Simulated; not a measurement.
## KNa2BO3: reading a single point

```
CELL_PARAMETERS angstrom
5.58490 0.00000 0.00000
-0.00386 5.61026 0.00000
0.00000 0.00000 13.27355
ATOMIC_POSITIONS crystal
O 0.94102 0.76120 0.41018
O 0.04291 0.25393 0.17796
Na 0.61978 0.73847 0.05630
Na 0.60957 0.76412 0.30421
Na 0.33557 0.26532 0.28530
Na 0.36590 0.24772 0.07057
O 0.32357 0.95949 0.40914
O 0.31593 0.54635 0.40207
O 0.62594 0.05223 0.17030
O 0.61847 0.48834 0.17803
K 0.06933 0.76633 0.17966
K 0.89194 0.29748 0.40803
B 0.16692 0.78303 0.40907
B 0.79086 0.25709 0.17642
```

Method: PBE, no spin polarisation; PAW, plane waves to 420 eV, 3×3×1 (shifted by 0.5, 0.5, 0 steps) mesh, fermi-dirac occupations (width 0.1 eV), atoms fixed.

(1) Metal or insulator?

(2) Which atom feels the largest force, and which way?

(3) What is the formation energy?

Origin: a slab in vacuum, so it need not be a known compound. Caveats: the exchange-correlation potential is rough where the density is thin; many states at the Fermi level without spin polarisation, so a magnetic state may lie lower; the k mesh is coarse if the cell is a metal; atoms or cell far from equilibrium; stress is the mean over slab and vacuum.

Results:

(1) It is a metal on this mesh, though the bands barely overlap, with about 5.4 states/eV a cell as the mean within 0.25 eV of the Fermi level, mostly O p (68 %) and Na s (24 %).

(2) The largest is on B13: 5.70 eV/Å, components (4.51, -3.48, 0.24). It makes 137° with the line to a nearest neighbour, O1 at 1.27 Å, pointing away from it.

(3) -1.57 eV an atom against the elements' usual phases (free molecules for gases, crystals otherwise, with no correction for O₂ or N₂), so it is bound against them; other compounds may still compete. Relaxing would lower it.

Timing: the run behind this (14 atoms in its input) took 21 s (wall time) on 2 threads of Arm Neoverse N1. Command: `dft run input.yaml --threads 2 --pin off --max-ram 2560MiB --backend cpu --events-out ev --progress --plain --runs-dir out`. The host was shared, so the time is rough. The program was a development build.
